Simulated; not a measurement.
**Two states of Ni₂TeO₆**

```
CELL_PARAMETERS angstrom
2.50802 4.54997 -0.00333
-2.43610 4.50845 -0.07111
-2.39919 1.45037 4.72109
ATOMIC_POSITIONS crystal
Te 0.68448 0.62093 0.08808
Ni 0.52233 0.03103 0.51574
Ni 0.19978 0.56085 0.59469
O 0.89698 0.50399 0.84714
O 0.65007 0.98738 0.86749
O 0.23154 0.78173 0.81908
O 0.43996 0.70023 0.32802
O 0.85032 0.10814 0.36001
O 0.12352 0.46906 0.34163
```

Method: r2SCAN, with U_eff = 6.82 eV on Ni d (atomic projectors); PAW, plane waves to 500 eV, 4×5×4 Γ-centred mesh, fermi-dirac occupations (width 0.1 eV), atoms fixed. The cell carries a charge of -1 e on a uniform background.

State A: Ni2 up, Ni3 up, O6 down (collinear spin). State B: Ni2 up, Ni3 down, O6 down (collinear spin).

Task: Which state is lower, and how do they differ?

Result: State B is lower by 4.4 meV an atom at zero smearing; in free energy at this smearing B lies -3.8 meV an atom from A. So small a gap isn't resolved on this mesh where a state is a metal.

```json
{"state": "A", "free energy (meV/atom)": "3.8", "largest moment in a small sphere (μB)": "1.65", "net moment (μB/cell)": "3.00", "gap on mesh (eV)": "0.15", "pressure (GPa)": "n/a", "largest force (eV/Å)": "13.30"}
{"state": "B", "free energy (meV/atom)": "0.0", "largest moment in a small sphere (μB)": "1.65", "net moment (μB/cell)": "0.97", "gap on mesh (eV)": "0.37", "pressure (GPa)": "n/a", "largest force (eV/Å)": "13.32"}
```

Origin: a cell with a point defect, so it need not be a known compound. Caveats: an odd or shifted mesh can miss the band edges, so this level's true gap may be smaller; no spin-orbit coupling, which can shift this gap by tenths of an eV; atoms or cell far from equilibrium; charged cell with a uniform background; gaps of Fe, Co and Ni magnets come out low on these datasets; another magnetic order, which this cell may not hold, can open a gap; the k mesh is coarse if the cell is a metal; the gap is not wide against the smearing.

Run times: of two timed runs behind this (inputs of 9 atoms), the shorter took 2.2 min of wall time and the longer 2.3 min, on 2 threads (processor not recorded). The program was a development build.
